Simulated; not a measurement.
**Which functional gives which lattice for LaAs?**

Starting cell:

```
La As
1.0
     0.00000    3.06250    3.06250
     3.06250    0.00000    3.06250
     3.06250    3.06250    0.00000
La As
1 1
Cartesian
  3.0625 3.0625 3.0625
  0.0000 0.0000 0.0000
```

Plane waves and PAW, scalar-relativistic (no spin–orbit coupling), 6×6×6 k-mesh. No spin polarisation. In the setting of the table the starting cell (space group Fm-3m) has 4.331 × 4.331 × 4.331 Å, angles 60.0 / 60.0 / 60.0°. Each functional was followed to zero pressure by scaling the cell, shape and atoms held, then fitted over four more volumes within ±4 % of it.

Problem. Order the functionals by equilibrium volume, smallest first.
A. revPBE + D3(BJ)
B. RPBE + D4
C. LDA
D. revPBE
E. RPBE

Solution. C (27.93 Å³/atom), A (28.38 Å³/atom), B (28.96 Å³/atom), D (30.27 Å³/atom), E (30.49 Å³/atom).

Problem. What are the cells and stiffnesses?

Solution. 
```
     functional  V0 (Å³/atom)                                                 cell  B0 (GPa)  B′ from the pressures               gap on the mesh  cutoff (eV)
         revPBE         30.27  4.408 × 4.408 × 4.408 Å, angles 60.0 / 60.0 / 60.0°        62                    4.6  zero (metallic on this mesh)          420
           RPBE         30.49  4.419 × 4.419 × 4.419 Å, angles 60.0 / 60.0 / 60.0°        60                    4.6  zero (metallic on this mesh)          420
revPBE + D3(BJ)         28.38  4.314 × 4.314 × 4.314 Å, angles 60.0 / 60.0 / 60.0°        72                    4.2  zero (metallic on this mesh)          420
      RPBE + D4         28.96  4.343 × 4.343 × 4.343 Å, angles 60.0 / 60.0 / 60.0°        68                    4.3  zero (metallic on this mesh)          420
            LDA         27.93  4.291 × 4.291 × 4.291 Å, angles 60.0 / 60.0 / 60.0°        77                    3.5  zero (metallic on this mesh)          420
```

The volumes span 9.2 %, from LDA to RPBE, and the stiffness falls as the cell grows. The zeros are band overlaps of 0.07 to 0.26 eV, small enough to be the functionals' gap error. Adding D3(BJ) to revPBE pulls the cell in by 6.3 %. Adding D4 to RPBE pulls the cell in by 5.0 %.

Caveats: the cell was built on a prototype listed for this compound, which may not be its ambient form.

Points behind the fit for revPBE + D3(BJ):

```json
{"V (Å³/atom)": "27.241", "E − Emin (meV/atom)": "10.89", "P (GPa)": "3.18"}
{"V (Å³/atom)": "27.809", "E − Emin (meV/atom)": "2.63", "P (GPa)": "1.51"}
{"V (Å³/atom)": "28.376", "E − Emin (meV/atom)": "0.00", "P (GPa)": "0.00"}
{"V (Å³/atom)": "28.944", "E − Emin (meV/atom)": "2.46", "P (GPa)": "-1.36"}
{"V (Å³/atom)": "29.511", "E − Emin (meV/atom)": "9.51", "P (GPa)": "-2.59"}
```

Time and hardware: 30 of the runs behind this (inputs of 2 atoms) took 0.38 to 1.5 s of wall time each (median 0.44 s), on 4 threads of Intel Xeon Platinum 8488C (Sapphire Rapids). For example: LDA single point (6 runs), 0.38 to 0.39 s each; revPBE single point (6 runs), 0.42 to 0.47 s each; RPBE single point (6 runs), 0.43 to 1.5 s each. Launch command: `dft run input.yaml --threads 4 --pin off --max-ram 6144MiB --backend cpu --events-out ev --progress --plain --runs-dir out`. Each time covers all that its run computed. The hosts were shared, and the program was a development build.
